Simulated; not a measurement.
Two states of CaNiN

```
CELL_PARAMETERS angstrom
7.02077 0.00000 0.00000
-0.01598 -3.56913 0.00000
0.00000 0.00000 13.57347
ATOMIC_POSITIONS crystal
Ca 0.23998 0.00693 0.21023
Ca 0.74069 0.98362 0.19542
Ni 0.99277 0.49602 0.07379
Ni 0.49322 0.53046 0.07619
N 0.99249 0.51781 0.19903
N 0.49324 0.98609 0.06862
```

The numbers come from plane-wave PAW DFT: r2SCAN, 500 eV, 3×5×1 (shifted by 0.5, 0.5, 0 steps) k points, fermi-dirac occupations (width 0.1 eV). Nothing was relaxed. The cell carries a charge of -1 e on a uniform background.

State A: no moments (no spin polarisation). State B: Ni3 up (collinear spin).

Q: Compare the two self-consistent states.

A: State B is lower by 27.3 meV an atom at zero smearing; in free energy at this smearing B lies -19.1 meV an atom from A.

```
state  free energy (meV/atom)  largest moment in a small sphere (μB)  net moment (μB/cell)  gap on mesh (eV)  pressure (GPa)  largest force (eV/Å)
    A                    19.1                                   0.00                  0.00             metal             n/a                  4.21
    B                     0.0                                   0.61                  0.96             metal             n/a                  4.24
```

Origin: a slab in vacuum, so it need not be a known compound. Caveats: the exchange-correlation potential is rough where the density is thin; semilocal functionals often miss the gap of such magnets; the k mesh is coarse if the cell is a metal; atoms or cell far from equilibrium; charged cell with a uniform background; stress is the mean over slab and vacuum; odd electron count without spin polarisation, so a magnetic state may lie lower.

Timing: of two timed runs behind this (inputs of 6 atoms), the shorter took 98 s of wall time and the longer 13 min, on 2 threads (processor not recorded). The program was a development build.
